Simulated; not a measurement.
Theory: DFT PBE, scalar-relativistic, plane waves, PAW. Settings: cutoff 420 eV, Γ-centred meshes spaced at most about 0.3 Å⁻¹, and about 0.25 Å⁻¹ or finer for metals (2π included), Gaussian smearing. No spin polarisation.

All energies are static (0 K, no zero-point motion).

Two relaxed structures of Si₄N:

A.

Space group P1 (No. 1). a = 2.765 Å, b = 5.722 Å, c = 9.129 Å, α = 97.03°, β = 92.33°, γ = 99.78°
| atom | site | symmetry | x | y | z |
| --- | --- | --- | --- | --- | --- |
| Si | 1a | 1 | 0.3124 | 0.1305 | 0.2145 |
| Si | 1a | 1 | 0.0509 | 0.6366 | 0.0777 |
| Si | 1a | 1 | 0.4012 | 0.4474 | 0.4388 |
| Si | 1a | 1 | 0.1113 | 0.7713 | 0.3325 |
| Si | 1a | 1 | 0.1242 | 0.0730 | 0.5574 |
| Si | 1a | 1 | 0.6997 | 0.6899 | 0.6765 |
| Si | 1a | 1 | 0.4697 | 0.3399 | 0.8063 |
| Si | 1a | 1 | 0.6702 | 0.9808 | 0.8862 |
| N | 1a | 1 | 0.1724 | 0.9409 | 0.0125 |
| N | 1a | 1 | 0.4880 | 0.4898 | 0.9977 |

B.

Space group P-3m1 (No. 164). a = 2.836 Å, b = 2.836 Å, c = 21.322 Å, α = 90.00°, β = 90.00°, γ = 120.00°
```csv
atom,site,symmetry,x,y,z
Si,2d,3m.,0.3333,0.6667,0.0489
Si,2d,3m.,0.3333,0.6667,0.1668
Si,2c,3m.,0.0000,0.0000,0.3760
Si,2c,3m.,0.0000,0.0000,0.2630
N,2d,3m.,0.6667,0.3333,0.4036
```

Problem. Which form is favoured at zero pressure, and by what margin per atom?

Solution. B is lower, by 11 meV/atom. A has space group P1 (No. 1), 14.1 Å³/atom and no gap on its mesh; B has space group P-3m1 (No. 164), 14.9 Å³/atom and no gap. Counting Si atoms around N (those within 1.25 times the shortest such distance or 1.15 times the sum of covalent radii, 1.27 where that leaves under three; a slash parts the counts of unlike sites), A has N 3/4 and B has N 3. A and B both hold Si–Si nets. Even the lower one lies +0.08 eV/atom against the reference forms of the elements (uncorrected), a margin that errors in the energy of the gaseous reference can exceed. Origin: A, invented, then shaken at random and relaxed again; B, invented. The lowest form computed isn't among them: it has space group P-1 (No. 2), 15.2 Å³/atom and lies 88 meV/atom below the best shown.

The k mesh leaves some 4 meV/atom of noise in the energy of each metallic cell. Weakly bound directions are ill-defined at this level, which has no dispersion term (P-3m1), and this can change margins and order among such cells. Cells relaxed within their symmetry can be saddle points. Some candidate types were left out of the draw beforehand, so a known form may be missing.
